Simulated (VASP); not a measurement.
# CeO (R-3m) in VASP: a series of runs

One crystal, CeO, is run at these levels: PBE+U; tasks: single point.

Everything below comes from runs of VASP 6.6.1. Logs are shortened: lines on timing, memory, paths and dates and some standing lists are left out, and cuts for length are marked.

### Step 1. The crystal as given

The structure is trigonal, space group R-3m (No. 166). The conventional cell has a = 2.464 Å, b = 2.464 Å, c = 11.791 Å, α = 90.00°, β = 90.00°, γ = 120.00°. Ce (site symmetry -3m) is surrounded by 6 O at 2.43 Å and 6 Ce at 2.46 Å. Around O (site symmetry -3m) lie 6 Ce at 2.43 Å and 6 O at 2.46 Å.

The cell comes from a database or a generator and needn't be the stable form of this composition.

### Step 2. Single point, PBE+U, collinear spin, antiferromagnetic start

INCAR reads:

```
SYSTEM = CeO
ALGO = Normal
EDIFF = 1E-6
ENCUT = 520
GGA = PE
ISIF = 2
ISMEAR = -1
ISPIN = 2
LASPH = .TRUE.
LCHARG = .FALSE.
LDAU = .TRUE.
LDAUJ = 0 0
LDAUL = 3 -1
LDAUPRINT = 1
LDAUTYPE = 2
LDAUU = 2 0
LMAXMIX = 6
LORBIT = 11
LREAL = .FALSE.
LWAVE = .FALSE.
MAGMOM = 1 -1 0 0
NBANDS = 30
NELM = 150
PREC = Accurate
SIGMA = 0.05
```

KPOINTS reads:

```
k-points
0
G
  7 11 12
  0 0 0
```

POSCAR reads:

```
CeO
1.0
    0.0000000000      1.4224239000      7.8607844000
   -2.4637104600      0.0000000000      0.0000000000
    0.0000000000     -1.4224239000      3.9303922000
Ce O
2 2
Direct
    0.5000000000      0.0000000000      0.5000000000
    0.0000000000      0.5000000000      0.5000000000
    0.0000000000      0.0000000000      0.0000000000
    0.5000000000      0.5000000000      0.0000000000
```

Potentials or basis: VASP PAW PBE potentials, release 64 (Ce, O).

The run is started by

```console
$ cat potpaw_PBE.64/Ce/POTCAR potpaw_PBE.64/O/POTCAR > POTCAR
$ mpirun -np 1 vasp_std > vasp.out
```

OUTCAR:

```text
SYSTEM = CeO
   EDIFF = 1E-6
   ENCUT = 520
   GGA = PE
   ISIF = 2
   ISMEAR = -1
   ISPIN = 2
   LASPH = .TRUE.
   LORBIT = 11
   LREAL = .FALSE.
   NELM = 150
   PREC = Accurate

 ion  position               nearest neighbor table
   1  0.500  0.000  0.500-   4 2.43   4 2.43   4 2.43   4 2.43   3 2.43   3 2.43   2 2.46   2 2.46
                             2 2.46   2 2.46
   2  0.000  0.500  0.500-   3 2.43   3 2.43   3 2.43   3 2.43   4 2.43   4 2.43   1 2.46   1 2.46
                             1 2.46   1 2.46
   3  0.000  0.000  0.000-   2 2.43   2 2.43   2 2.43   2 2.43   1 2.43   1 2.43
   4  0.500  0.500  0.000-   1 2.43   1 2.43   1 2.43   1 2.43   2 2.43   2 2.43

  LATTYP: Found a simple monoclinic cell.
 ALAT       =     4.1798651410
 B/A-ratio  =     0.5894234328
 C/A-ratio  =     1.0209113347
 COS(beta)  =    -0.3403037782

  Lattice vectors:

 A1 = (   0.0000000000,  -1.4224239000,   3.9303922000)
 A2 = (   2.4637104600,   0.0000000000,   0.0000000000)
 A3 = (   0.0000000000,   4.2672717000,   0.0000000000)

Analysis of symmetry for initial positions (statically):
=====================================================================
 Subroutine PRICEL returns following result:

  LATTYP: Found a trigonal (rhomboedric) cell.
 ALAT       =     4.1798651403
 COS(alpha) =     0.8262900079
[... 12 lines left out ...]
 Subroutine GETGRP returns: Found  4 space group operations
 (whereof  4 operations were pure point group operations)
 out of a pool of  4 trial point group operations.

The static configuration has the point symmetry C_2h.

Analysis of symmetry for dynamics (positions and initial velocities):
=====================================================================
 Subroutine PRICEL returns following result:

  LATTYP: Found a trigonal (rhomboedric) cell.
 ALAT       =     4.1798651403
 COS(alpha) =     0.8262900079
[... 12 lines left out ...]
 Subroutine GETGRP returns: Found  4 space group operations
 (whereof  4 operations were pure point group operations)
 out of a pool of  4 trial point group operations.

The dynamic configuration has the point symmetry C_2h.

Analysis of structural, dynamic, and magnetic symmetry:
=====================================================================
 Subroutine PRICEL returns following result:

  LATTYP: Found a trigonal (rhomboedric) cell.
 ALAT       =     4.1798651403
 COS(alpha) =     0.8262900079
[... 12 lines left out ...]
 Subroutine GETGRP returns: Found  4 space group operations
 (whereof  4 operations were pure point group operations)
 out of a pool of  4 trial point group operations.

The overall configuration has the point symmetry C_2h.

 Subroutine INISYM returns: Found  4 space group operations
 (whereof  4 operations are pure point group operations),
 and found     2 'primitive' translations

----------------------------------------------------------------------------------------

                                     Primitive cell

  volume of cell :      20.6607

  direct lattice vectors                    reciprocal lattice vectors
    -1.231855230  0.711211950  3.930392200    -0.405891851  0.234341769  0.084809178
     0.000000000 -1.422423900  3.930392200     0.000000000 -0.468683538  0.084809178
     1.231855230  0.711211950  3.930392200     0.405891851  0.234341769  0.084809178
[... 160 lines left out ...]
  o =  0.0964  v = -0.0050 -0.0000 -0.8202  0.0009  0.0000  0.5721  0.0000  0.0000  0.0000  0.0000  0.0000  0.0000  0.0000  0.0000      0.0000  0.0000  0.0000  0.0000  0.0000  0.0000  0.0000  0.0000  0.0000  0.0000  0.0000  0.0000  0.0000  0.0000
  o =  0.0979  v =  0.0000  0.0000  0.0000  0.0000  0.0000  0.0000  0.0000 -0.0000  0.5647 -0.0000  0.0000 -0.8198  0.0000 -0.0946      0.0000  0.0000  0.0000  0.0000  0.0000  0.0000  0.0000  0.0000  0.0000  0.0000  0.0000  0.0000  0.0000  0.0000
  o =  0.0979  v = -0.0000  0.5647 -0.0000  0.0000 -0.8198  0.0000 -0.0946  0.0000  0.0000  0.0000  0.0000  0.0000  0.0000  0.0000      0.0000  0.0000  0.0000  0.0000  0.0000  0.0000  0.0000  0.0000  0.0000  0.0000  0.0000  0.0000  0.0000  0.0000
  o =  0.1381  v = -0.0000  0.0420 -0.0000 -0.0000 -0.0859 -0.0000  0.9954  0.0000  0.0000  0.0000  0.0000  0.0000  0.0000  0.0000      0.0000  0.0000  0.0000  0.0000  0.0000  0.0000  0.0000  0.0000  0.0000  0.0000  0.0000  0.0000  0.0000  0.0000
  o =  0.1381  v =  0.0000  0.0000  0.0000  0.0000  0.0000  0.0000  0.0000 -0.0000  0.0420 -0.0000 -0.0000 -0.0859 -0.0000  0.9954      0.0000  0.0000  0.0000  0.0000  0.0000  0.0000  0.0000  0.0000  0.0000  0.0000  0.0000  0.0000  0.0000  0.0000
  o =  0.3267  v =  0.0000  0.0000  0.0000  0.0000  0.0000  0.0000  0.0000 -0.9952 -0.0000  0.0055  0.0979  0.0000 -0.0011 -0.0000      0.0000  0.0000  0.0000  0.0000  0.0000  0.0000  0.0000  0.0000  0.0000  0.0000  0.0000  0.0000  0.0000  0.0000
  o =  0.3267  v = -0.9952 -0.0000  0.0055  0.0979  0.0000 -0.0011 -0.0000  0.0000  0.0000  0.0000  0.0000  0.0000  0.0000  0.0000      0.0000  0.0000  0.0000  0.0000  0.0000  0.0000  0.0000  0.0000  0.0000  0.0000  0.0000  0.0000  0.0000  0.0000

atom =   2  type =  1  l = 3

 onsite density matrix

spin component  1

  0.3240 -0.0000 -0.0013 -0.0271 -0.0000  0.0002  0.0000
 -0.0000  0.0645  0.0000  0.0000 -0.0231  0.0000  0.0011
 -0.0013  0.0000  0.0807  0.0002  0.0000 -0.0225  0.0000
 -0.0271  0.0000  0.0002  0.0511  0.0000  0.0002  0.0000
 -0.0000 -0.0231  0.0000  0.0000  0.0824 -0.0000 -0.0038
  0.0002  0.0000 -0.0225  0.0002 -0.0000  0.0641 -0.0000
  0.0000  0.0011  0.0000  0.0000 -0.0038 -0.0000  0.1377

spin component  2

  0.3240 -0.0000 -0.0013 -0.0271 -0.0000  0.0002  0.0000
 -0.0000  0.0645  0.0000  0.0000 -0.0231  0.0000  0.0011
 -0.0013  0.0000  0.0807  0.0002  0.0000 -0.0225  0.0000
 -0.0271  0.0000  0.0002  0.0511  0.0000  0.0002  0.0000
 -0.0000 -0.0231  0.0000  0.0000  0.0824 -0.0000 -0.0038
  0.0002  0.0000 -0.0225  0.0002 -0.0000  0.0641 -0.0000
  0.0000  0.0011  0.0000  0.0000 -0.0038 -0.0000  0.1377

 occupancies and eigenvectors

  o =  0.0482  v =  0.0637  0.0000 -0.4258  0.6645  0.0000 -0.6108  0.0000  0.0000  0.0000  0.0000  0.0000  0.0000  0.0000  0.0000      0.0000  0.0000  0.0000  0.0000  0.0000  0.0000  0.0000  0.0000  0.0000  0.0000  0.0000  0.0000  0.0000  0.0000
  o =  0.0482  v =  0.0000  0.0000  0.0000  0.0000  0.0000  0.0000  0.0000  0.0636 -0.0000 -0.4262  0.6637 -0.0000 -0.6114 -0.0000      0.0000  0.0000  0.0000  0.0000  0.0000  0.0000  0.0000  0.0000  0.0000  0.0000  0.0000  0.0000  0.0000  0.0000
  o =  0.0486  v = -0.0744  0.0000 -0.3821 -0.7408  0.0000 -0.5473  0.0000  0.0000  0.0000  0.0000  0.0000  0.0000  0.0000  0.0000      0.0000  0.0000  0.0000  0.0000  0.0000  0.0000  0.0000  0.0000  0.0000  0.0000  0.0000  0.0000  0.0000  0.0000
  o =  0.0486  v =  0.0000  0.8242  0.0000  0.0000  0.5661  0.0000  0.0141  0.0000  0.0000  0.0000  0.0000  0.0000  0.0000  0.0000      0.0000  0.0000  0.0000  0.0000  0.0000  0.0000  0.0000  0.0000  0.0000  0.0000  0.0000  0.0000  0.0000  0.0000
  o =  0.0486  v =  0.0000  0.0000  0.0000  0.0000  0.0000  0.0000  0.0000 -0.0744  0.0000 -0.3817 -0.7416  0.0000 -0.5467  0.0000      0.0000  0.0000  0.0000  0.0000  0.0000  0.0000  0.0000  0.0000  0.0000  0.0000  0.0000  0.0000  0.0000  0.0000
  o =  0.0486  v =  0.0000  0.0000  0.0000  0.0000  0.0000  0.0000  0.0000  0.0000  0.8242  0.0000  0.0000  0.5661  0.0000  0.0141      0.0000  0.0000  0.0000  0.0000  0.0000  0.0000  0.0000  0.0000  0.0000  0.0000  0.0000  0.0000  0.0000  0.0000
  o =  0.0964  v = -0.0050 -0.0000 -0.8202  0.0009 -0.0000  0.5721  0.0000  0.0000  0.0000  0.0000  0.0000  0.0000  0.0000  0.0000      0.0000  0.0000  0.0000  0.0000  0.0000  0.0000  0.0000  0.0000  0.0000  0.0000  0.0000  0.0000  0.0000  0.0000
  o =  0.0964  v =  0.0000  0.0000  0.0000  0.0000  0.0000  0.0000  0.0000 -0.0050  0.0000 -0.8202  0.0009 -0.0000  0.5721 -0.0000      0.0000  0.0000  0.0000  0.0000  0.0000  0.0000  0.0000  0.0000  0.0000  0.0000  0.0000  0.0000  0.0000  0.0000
  o =  0.0979  v = -0.0000  0.5647  0.0000 -0.0000 -0.8198  0.0000 -0.0946  0.0000  0.0000  0.0000  0.0000  0.0000  0.0000  0.0000      0.0000  0.0000  0.0000  0.0000  0.0000  0.0000  0.0000  0.0000  0.0000  0.0000  0.0000  0.0000  0.0000  0.0000
  o =  0.0979  v =  0.0000  0.0000  0.0000  0.0000  0.0000  0.0000  0.0000 -0.0000  0.5647  0.0000  0.0000 -0.8198 -0.0000 -0.0946      0.0000  0.0000  0.0000  0.0000  0.0000  0.0000  0.0000  0.0000  0.0000  0.0000  0.0000  0.0000  0.0000  0.0000
  o =  0.1381  v =  0.0000  0.0000  0.0000  0.0000  0.0000  0.0000  0.0000 -0.0000  0.0420  0.0000  0.0000 -0.0859 -0.0000  0.9954      0.0000  0.0000  0.0000  0.0000  0.0000  0.0000  0.0000  0.0000  0.0000  0.0000  0.0000  0.0000  0.0000  0.0000
  o =  0.1381  v = -0.0000  0.0420  0.0000 -0.0000 -0.0859  0.0000  0.9954  0.0000  0.0000  0.0000  0.0000  0.0000  0.0000  0.0000      0.0000  0.0000  0.0000  0.0000  0.0000  0.0000  0.0000  0.0000  0.0000  0.0000  0.0000  0.0000  0.0000  0.0000
  o =  0.3267  v = -0.9952  0.0000  0.0055  0.0979  0.0000 -0.0011 -0.0000  0.0000  0.0000  0.0000  0.0000  0.0000  0.0000  0.0000      0.0000  0.0000  0.0000  0.0000  0.0000  0.0000  0.0000  0.0000  0.0000  0.0000  0.0000  0.0000  0.0000  0.0000
  o =  0.3267  v =  0.0000  0.0000  0.0000  0.0000  0.0000  0.0000  0.0000 -0.9952  0.0000  0.0055  0.0979  0.0000 -0.0011 -0.0000      0.0000  0.0000  0.0000  0.0000  0.0000  0.0000  0.0000  0.0000  0.0000  0.0000  0.0000  0.0000  0.0000  0.0000

 number of electron      36.0000002 magnetization       0.0000000

 Free energy of the ion-electron system (eV)
  ---------------------------------------------------
  ext. energy  EPLUGINS =         0.00000000
  ---------------------------------------------------
  free energy    TOTEN  =       -16.86529326 eV

  energy without entropy =      -16.84985258  energy(sigma->0) =      -16.85757292

 E-fermi :  13.9214     XC(G=0): -14.0715

 val. band max:       13.9208460505   @ k =   0.2857   0.3636   0.5000
 cond. band min:      13.9242192510   @ k =   0.0000   0.2727   0.1667
 fundamental gap:      0.0033732005
 Fermi energy:        13.9214029273

 spin component 1

 k-point     1 :       0.0000    0.0000    0.0000
  band No.  band energies     occupation
      1     -24.5529      1.00000
      2     -19.8225      1.00000
      3     -10.7706      1.00000
      4      -6.3821      1.00000
      5      -5.6136      1.00000
      6      -4.0782      1.00000
[... 1577 lines left out ...]
     29      16.6842      0.00000
     30      16.6884      0.00000

 [... further k-points ...]

------------------------ aborting loop because EDIFF is reached ----------------------------------------

  FORCE on cell =-STRESS in cart. coord.  units (eV):
  Direction    XX          YY          ZZ          XY          YZ          ZX
  --------------------------------------------------------------------------------------
  -------------------------------------------------------------------------------------
  Total       60.4022910     58.8501638     -8.6232108      0.0000000     -0.0195158      0.0000000
  in kB     2342.0067460   2281.8253787   -334.3518522      0.0000000     -0.7566956      0.0000000
  external PRESSURE =    1429.8267575 kB  Pullay stress =       0.0000000 kB

 VOLUME and BASIS-vectors are now :
 -----------------------------------------------------------------------------
  energy-cutoff  :      520.00
  volume of cell :       41.32
      direct lattice vectors                 reciprocal lattice vectors
     0.000000000  1.422423900  7.860784400     0.000000000  0.234341769  0.084809178
    -2.463710460  0.000000000  0.000000000    -0.405891851  0.000000000  0.000000000
     0.000000000 -1.422423900  3.930392200     0.000000000 -0.468683538  0.084809178

 POSITION                                       TOTAL-FORCE (eV/Angst)
 -----------------------------------------------------------------------------------
      0.00000      0.00000      5.89559         0.000000     -0.000000      0.000000
     -1.23186     -0.71121      1.96520         0.000000      0.000000      0.000000
      0.00000      0.00000      0.00000         0.000000      0.000000     -0.000000
     -1.23186      0.71121      3.93039        -0.000000     -0.000000     -0.000000
 -----------------------------------------------------------------------------------
    total drift:                               -0.000000      0.000000      0.000000

  FREE ENERGIE OF THE ION-ELECTRON SYSTEM (eV)
  ---------------------------------------------------
  free  energy   TOTEN  =       -16.8652932559 eV

  energy  without entropy=      -16.8498525769  energy(sigma->0) =      -16.85757292

 total charge

# of ion       s       p       d       f       tot
--------------------------------------------------
    1        2.087   5.701   2.204   1.572  11.564
    2        2.087   5.701   2.204   1.572  11.564
    3        1.588   3.429   0.000   0.000   5.017
    4        1.588   3.429   0.000   0.000   5.017
--------------------------------------------------
tot          7.351  18.259   4.407   3.145  33.163

 magnetization (x)

# of ion       s       p       d       f       tot
--------------------------------------------------
    1       -0.000  -0.000   0.000  -0.000  -0.000
    2        0.000   0.000  -0.000   0.000   0.000
    3        0.000   0.000   0.000   0.000   0.000
    4       -0.000  -0.000   0.000   0.000  -0.000
--------------------------------------------------
tot          0.000   0.000   0.000   0.000   0.000
```

Run time: 8.9 min. Hardware: 1 thread of Intel Xeon 6975P-C (Granite Rapids), shared host; peak memory 0.6 GiB.

Results:

```
Free energy                                           : -16.8653 eV
Pressure                                              : 143.0 GPa
Band gap on the k mesh                                : none (metal or under the smearing width)
Net moment                                            : 0.00 μB per cell
Valence electrons inside the program's atomic spheres : Ce 11.56; O 5.02
```

Eigenvalues of the final occupation matrices:
```
    site  spin  trace                         eigenvalues
site 1 f     1   0.80  0.05 0.05 0.05 0.10 0.10 0.14 0.33
site 1 f     2   0.80  0.05 0.05 0.05 0.10 0.10 0.14 0.33
site 2 f     1   0.80  0.05 0.05 0.05 0.10 0.10 0.14 0.33
site 2 f     2   0.80  0.05 0.05 0.05 0.10 0.10 0.14 0.33
```

Caveat: the magnetic or orbital state may not be the lowest; the pressure on the cell as given is tens of GPa; spin-orbit coupling is left out, which moves the levels of the heavy elements. The state reached can hang on the start; a lower one may exist.

### Step 3. Single point, PBE+U, collinear spin, antiferromagnetic start

INCAR: that of step 2 with these lines changed.

```diff
@@ -15,3 +15,3 @@
 LDAUTYPE = 2
-LDAUU = 2 0
+LDAUU = 3 0
 LMAXMIX = 6
```

KPOINTS is that of step 2.

POSCAR is that of step 2.

Potentials or basis: VASP PAW PBE potentials, release 64 (Ce, O).

The run is started by

```console
$ cat potpaw_PBE.64/Ce/POTCAR potpaw_PBE.64/O/POTCAR > POTCAR
$ mpirun -np 1 vasp_std > vasp.out
```

It took 7.9 min on 1 thread of Intel Xeon 6975P-C (Granite Rapids), shared host; peak memory 0.59 GiB.

Results (log left out):

| Property | Result |
| --- | --- |
| Free energy | -15.5866 eV |
| Pressure | 149.2 GPa |
| Band gap on the k mesh | none (metal or under the smearing width) |
| Net moment | 0.00 μB per cell |
| Valence electrons inside the program's atomic spheres | Ce 11.54; O 5.02 |

Stress tensor (GPa, compression positive):
```
242.78   0.00   0.00
  0.00 236.62  -0.13
  0.00  -0.13 -31.68
```

Levels at points of the mesh, in eV from the Fermi level:
Spin up:
| k point | band 14 | band 15 | band 16 | band 17 | band 18 | band 19 | band 20 | band 21 | band 22 | band 23 |
| --- | --- | --- | --- | --- | --- | --- | --- | --- | --- | --- |
| (0.00, 0.00, 0.00) | -2.83 | -1.46 | -1.30 | -1.30 | -0.63 | -0.63 | 0.70 | 0.93 | 1.37 | 1.58 |
| (0.00, 0.00, 0.50) | -3.55 | -2.19 | -1.98 | -0.73 | -0.73 | 0.36 | 0.88 | 1.14 | 1.37 | 1.50 |
Spin down:
```tsv
k point	band 16	band 17	band 18	band 19	band 20	band 21
(0.00, 0.00, 0.00)	-1.30	-1.30	-0.63	-0.63	0.70	0.93
(0.00, 0.00, 0.50)	-1.98	-0.73	-0.73	0.36	0.88	1.14
```

Eigenvalues of the final occupation matrices:
| site | spin | trace | eigenvalues |
| --- | --- | --- | --- |
| site 1 f | 1 | 0.77 | 0.04 0.04 0.04 0.09 0.09 0.13 0.33 |
| site 1 f | 2 | 0.77 | 0.04 0.04 0.04 0.09 0.09 0.13 0.33 |
| site 2 f | 1 | 0.77 | 0.04 0.04 0.04 0.09 0.09 0.13 0.33 |
| site 2 f | 2 | 0.77 | 0.04 0.04 0.04 0.09 0.09 0.13 0.33 |

Caveat: the magnetic or orbital state may not be the lowest; the pressure on the cell as given is tens of GPa; spin-orbit coupling is left out, which moves the levels of the heavy elements. The state reached can hang on the start; a lower one may exist.

### Step 4. Single point, PBE+U, collinear spin, antiferromagnetic start

INCAR: that of step 3 with these lines changed.

```diff
@@ -15,3 +15,3 @@
 LDAUTYPE = 2
-LDAUU = 3 0
+LDAUU = 4 0
 LMAXMIX = 6
```

KPOINTS is that of step 3.

POSCAR is that of step 3.

The run is started by

```console
$ cat potpaw_PBE.64/Ce/POTCAR potpaw_PBE.64/O/POTCAR > POTCAR
$ mpirun -np 1 vasp_std > vasp.out
```

Wall time 8.9 min (1 thread of Intel Xeon 6975P-C (Granite Rapids), shared host); peak memory 0.59 GiB.

The run converged. Its results:

```
Free energy                                           : -14.3612 eV
Pressure                                              : 155.5 GPa
Band gap on the k mesh                                : none (metal or under the smearing width)
Net moment                                            : 0.00 μB per cell
Valence electrons inside the program's atomic spheres : Ce 11.51; O 5.03
```

Stress tensor (GPa, compression positive):
```
251.31   0.00   0.00
  0.00 245.13  -0.16
  0.00  -0.16 -30.06
```

Levels at points of the mesh, in eV from the Fermi level:
Spin up:
```tsv
k point	band 16	band 17	band 18	band 19	band 20	band 21
(0.00, 0.00, 0.00)	-1.44	-1.37	-0.59	-0.59	0.88	1.11
(0.00, 0.00, 0.50)	-1.99	-0.74	-0.74	0.54	1.05	1.26
```
Spin down:
```csv
k point,band 16,band 17,band 18,band 19,band 20,band 21
"(0.00, 0.00, 0.00)",-1.44,-1.37,-0.59,-0.59,0.88,1.11
"(0.00, 0.00, 0.50)",-1.99,-0.74,-0.74,0.54,1.05,1.26
```

Eigenvalues of the final occupation matrices:
| site | spin | trace | eigenvalues |
| --- | --- | --- | --- |
| site 1 f | 1 | 0.74 | 0.04 0.04 0.04 0.09 0.09 0.12 0.33 |
| site 1 f | 2 | 0.74 | 0.04 0.04 0.04 0.09 0.09 0.12 0.33 |
| site 2 f | 1 | 0.74 | 0.04 0.04 0.04 0.09 0.09 0.12 0.33 |
| site 2 f | 2 | 0.74 | 0.04 0.04 0.04 0.09 0.09 0.12 0.33 |

Caveat: the magnetic or orbital state may not be the lowest; the pressure on the cell as given is tens of GPa; spin-orbit coupling is left out, which moves the levels of the heavy elements.

(Part 1 of 2 ends here.)
